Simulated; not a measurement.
# Zincblende CuCl, cell of 2 atoms

What do PBEsol, HSE06 and r²SCAN give for the perfect crystal in this cell, and at what cost?

All numbers are computed with an electronic-structure code (PAW, plane waves).

## Step 1: The starting cell

2 atoms (1 Cu, 1 Cl); a = 3.740 Å, b = 3.740 Å, c = 3.740 Å, α = 60.00°, β = 60.00°, γ = 60.00°.

The runs, in order: (2) PBEsol single point at a 8×8×8 mesh, on 1 × NVIDIA GB200 with 8 threads of Arm Neoverse-V2; (3) HSE06 single point at a 8×8×8 mesh, on 1 × NVIDIA GB200 with 8 threads of Arm Neoverse-V2; (4) r²SCAN single point at a 8×8×8 mesh, on 1 × NVIDIA GB200 with 8 threads of Arm Neoverse-V2.

Coordinates:

```xyz
2
Lattice="0.0000 2.6448 2.6448 2.6448 0.0000 2.6448 2.6448 2.6448 0.0000" Properties=species:S:1:pos:R:3 pbc="T T T"
Cu    0.0000    0.0000    0.0000
Cl    1.3224    1.3224    1.3224
```

## Step 2: Single point with PBEsol

The input, in.yaml:

```yaml
crystal:
  lattice:
    - [0.000000, 2.644843, 2.644843]
    - [2.644843, 0.000000, 2.644843]
    - [2.644843, 2.644843, 0.000000]
  atoms:
    - { symbol: Cu, position: [0.000000, 0.000000, 0.000000] }
    - { symbol: Cl, position: [0.250000, 0.250000, 0.250000] }
kpoints:
  mp_grid: { grid: [8, 8, 8] }
  band_path: { path: [VBM, CBM], npoints: 2 }
hamiltonian:
  xc: pbesol
scf:
  occupations: { method: fermi_dirac, width: 0.01 }
output:
  forces: true
  eigenvalues: true
  stress: true
  populations: true
```

Started as:

```sh
$ dft run in.yaml --threads 8 --pin off --max-ram 118750MiB --runs-dir r --events-out ev --progress --plain --backend cuda --devices 0, --max-vram 170GiB
```

## Step 3: HSE06 single point

Edit in.yaml of step 2 so:

```diff
@@ -12,3 +12,3 @@
 hamiltonian:
-  xc: pbesol
+  xc: hse06
 scf:
@@ -18,3 +18,2 @@
   eigenvalues: true
-  stress: true
   populations: true
```

## Step 4: r²SCAN on the same atoms

Edit in.yaml of step 3 so:

```diff
@@ -12,3 +12,3 @@
 hamiltonian:
-  xc: hse06
+  xc: r2scan
 scf:
```

**Question.** What will these runs give? Wanted: for each run, top filled to lowest empty; gap over the zone; energy; pressure.

As calculated:

| level | time | top filled to lowest empty (eV) | gap over the zone (eV) | energy (eV/atom) | pressure (GPa) |
| --- | --- | --- | --- | --- | --- |
| PBEsol | 1.9 s (GPU) | 0.55 | 0.55 | -3825.1578 | 0.01 |
| HSE06 | 25 s (GPU) | 2.46 | 2.46 | -3852.7447 | - |
| r²SCAN | 2.4 s (GPU) | 1.06 | 1.06 | -3857.9265 | - |

**In words.** At the same k points, PBEsol gives a spacing 1.91 eV smaller and r²SCAN gives a spacing 1.41 eV smaller than the 2.46 eV of HSE06. Measured gap of CuCl: 3.399 eV (direct; 4.2 K; a printed reference work, data compilation). PBEsol gives 0.55 eV (-83.7 %). So large a miss can be the level of theory's own, or it may mean another phase, state or a wrong row. Other levels miss it by -28 % (HSE06), -69 % (r²SCAN). The calculated gaps hold no lattice vibrations or excitons.

**Sources of the measured values.**

A printed reference work, data compilation reports, for a bulk crystal of CuCl at 4.2 K: band gap 3.399 eV (direct).
